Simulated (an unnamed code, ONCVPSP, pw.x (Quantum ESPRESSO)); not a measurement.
**From atom to crystal: ONCV potential for Cu**

copper, optimised norm-conserving Vanderbilt (ONCV), made with ONCVPSP 4.0.1.1 (patched build) (PBE, scalar-relativistic). Core [Ar], reference 3d10 4s1. Waves: 4s: rc 2.30 bohr, ncon 4, nbas 7, qcut 3 1/bohr, 2 projectors, debl 1.4 Ha; p scattering state at 0.07 Ha: rc 2.50 bohr, ncon 4, nbas 8, qcut 3.6 1/bohr, 3 projectors, debl 2.5 Ha; 3d: rc 1.50 bohr, ncon 5, nbas 9, qcut 12.6 1/bohr, 2 projectors, debl 3.3 Ha. Local part: polynomial inside 1.10 bohr (lpopt 4, dvloc0 3 Ha). Core correction: Teter function, fcfact 5, rcfact 1.65.

In the p channel the program set the typed energies aside and used 0.050, 2.550, 5.050 Ha.

Crystal test: fcc Cu in pw.x 7.5, no spin, 15³ k-points, Fermi–Dirac smearing 0.01 Ry, cutoffs 150/600 Ry. The reference is all-electron LAPW (unnamed code) with the same functional, mesh and smearing; V0 and B0 come from Birch–Murnaghan fits to the pressures at five volumes. Errors are pseudo minus all-electron; Δ is the rms difference of the E(V) curves that follow from these fits, minima aligned, over ±6 % about the mean V0. Mesh and smearing are coarse, so the numbers serve the comparison and aren't converged zero-temperature values; the lattice is a test structure that the element need not adopt.

| V (Å³/atom) | P all-electron (GPa) | P pseudo (GPa) |
| --- | --- | --- |
| 11.403 | 7.47 | 11.13 |
| 11.703 | 3.14 | 6.48 |
| 12.003 | -0.58 | 2.24 |
| 12.303 | -3.78 | -1.55 |
| 12.603 | -6.53 | -4.79 |

All-electron: a0 = 3.629 Å (V0 = 11.95 Å³/atom), B0 = 140.8 GPa.

Pseudopotential: mean pressure error (GPa): +2.76; a0 (Å): 3.652; a0 error (%): +0.63; B0 error (%): +6.4; Δ (meV/atom): 7.1. This is a poor potential for the solid. Atomic configuration tests: 1 of 4 tests not solved or not reliable.

Question: At the middle volume, how do free energy and pressure move when the wave cutoff is lowered (ecutrho kept at four times it)?

Answer:

```tsv
cutoff (Ry)	shift of F (meV/atom)	shift of P (GPa)
68	+30524.0	-1355.59
90	+4551.4	-368.69
120	+106.4	-17.49
```

The run at the middle volume (120 k-points, 11 iterations) took about 45 s on one core of a shared host (AMD EPYC 7R32, 96 threads, 187 GiB, load 14).
